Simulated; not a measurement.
Base run

Input (lattice in Å, positions in fractions of it; a bare `kind: paw` takes the build's default datasets)
```yaml
crystal:
  lattice:
    - [1.776893, -0.890338, 5.065858]
    - [0.065095, 2.005873, 5.087033]
    - [-1.658587, -0.897198, 5.025978]
  atoms:
    - { symbol: Gd, position: [0.857444, 0.101947, 0.449569], spin: 7.0 }
    - { symbol: Ga, position: [1.341491, 0.596838, 1.002144] }
    - { symbol: "N", position: [1.043232, 0.35962, 0.700239] }
    - { symbol: "N", position: [0.632695, -0.089527, 0.20591] }
kpoints:
  mp_grid: { grid: [3, 3, 3] }
hamiltonian:
  xc: pbe
  pseudopotentials: { kind: paw }
  hubbard: { sites: [{ species: Gd, l: f, u_eff: 6.0 }] }
scf:
  occupations: { method: fermi_dirac, width: 0.15 }
output:
  forces: true
  stress: true
  eigenvalues: true
magnetization:
  spin_polarized: true
```

The calculation used PBE+U, plane waves, PAW datasets (generated soft set 1) (development build).

The cutoff used is 420 eV.

The stress includes the program's correction for the finite plane-wave basis.

The base run takes the build's default projectors for U.

It gives a pressure of 3.03 GPa and an rms force of 2.659 eV/Å.

What changes with orthogonalised all-electron atomic projectors for U?

The pressure falls by 0.48 GPa, the forces move by 44.2 meV/Å (rms).

What changes with atomic projectors for U?

The pressure falls by 0.06 GPa, the forces move by 10.6 meV/Å (rms).

The k-mesh is coarse, so these values belong to this mesh and can lie far from the converged ones. The cell is a model and need not be the structure known for this compound. With an open f shell the self-consistent state may not be the lowest one.
